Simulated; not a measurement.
Two free-standing sheets computed with an electronic-structure code: As (buckled honeycomb monolayer, relaxed with r2SCAN, a = 3.575 Å); TiS2 (1T monolayer, relaxed with r2SCAN, a = 3.425 Å). Levels count from the vacuum; they are Kohn-Sham or hybrid levels of free sheets, without interface dipoles, strain from stacking or quasiparticle shifts. Computed values alone, no measurements; non-magnetic cells, some hypothetical.

```
 level  As valence top (eV)  As conduction bottom (eV)  TiS2 valence top (eV)  TiS2 conduction bottom (eV)
r2SCAN                -5.70                      -3.73                  -6.12                        -5.77
 HSE06                -5.86                      -3.58                  -6.35                        -5.51
  PBE0                -6.19                      -3.25                  -6.67                        -5.17
```

Work out the band offsets of the pair with HSE06.
Valence offset: -5.86 − (-6.35) = 0.49 eV, with As on top. Conduction offset: |-3.58 − (-5.51)| = 1.93 eV, with TiS2 lower.

Which type of alignment is that, and where do carriers collect?
Type II: holes collect in As and electrons in TiS2, across an interlayer gap of -5.51 − (-5.86) = 0.35 eV. The levels disagree: r2SCAN type III, HSE06 type II, PBE0 type II.

What is the lattice mismatch?
(3.425 − 3.575)/3.575 = -4.2 %, so a stack forms a moiré pattern or strains both layers.

Do the edges of As straddle the water redox levels at pH 0, −4.44 and −5.67 eV?
The conduction bottom, -3.58 eV, lies 0.86 eV above H⁺/H₂, and the valence top, -5.86 eV, 0.19 eV below O₂/H₂O: yes, before overpotentials and solvation.

Spin-orbit coupling is left out.

Where an edge lies off the special points, it is a point of the mesh or the k point where a search put PBE's edge or least direct gap, reused for the other functionals, whose own edges may lie a little apart.

The meshes of the hybrids are coarse, so their gaps aren't converged to the digits shown.

For some runs the program warns that the potential is rough where the density is thin, which bears on empty states near the vacuum.

Cost: 12 timed runs behind this (inputs of 2 to 3 atoms) took 3.4 to 62 s of wall time each (median 20 s), on 2 threads of AMD EPYC 7R13 (Zen 3), plus one NVIDIA H100 GPU for 8 of the runs. Of these: PBE band structure (2 runs), 3.4 to 3.7 s each on 2 threads; r2SCAN relaxation (2 runs), 4.9 to 36 s each on one NVIDIA H100 GPU, with 2 threads; PBE relaxation (2 runs), 15 to 39 s each on one NVIDIA H100 GPU, with 2 threads; HSE06 single point (2 runs), 27 to 62 s each on one NVIDIA H100 GPU, with 2 threads. The times give a sense of scale, and aren't a controlled comparison. The hosts were shared, so the times are rough. The program was a development build.
